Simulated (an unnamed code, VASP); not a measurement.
**Two plane-wave programs on Sn**

```
Sn
1.0
    -2.94412    2.94412    1.62688
     2.94412   -2.94412    1.62688
     2.94412    2.94412   -1.62688
Sn
2
Cartesian
  0.0000 2.9441 0.8134
  0.0000 0.0000 0.0000
```

Alike in both runs: functional r2SCAN; k mesh 14 × 14 × 14; occupations gaussian, width 0.05 eV; no spin polarisation.

The unnamed code relaxed the structure, and its values are those at the end. VASP's run is a single point on that final structure, the one shown.

|  | VASP | unnamed code |
| --- | --- | --- |
| version | VASP 6.6.1 | unnamed code |
| potentials or method | VASP PAW PBE potentials, release 64 (Sn_d) | scalar-relativistic, plane waves, PAW |
| plane-wave cutoff (eV) | 520 | 600 |
| valence electrons in the cell | 28 | 28 |

VASP gave:

- gap on the k mesh at the Fermi level (eV): none
- pressure (GPa): -1.2

Task: What did the unnamed code give for the same quantities?

Result: gap on the k mesh at the Fermi level (eV): none; pressure (GPa): -1.1.

A gap of «none» marks a metal or a gap that the smearing closes.

Caveats: the PAW data sets were made with another functional, which shifts forces and pressure a little (VASP).
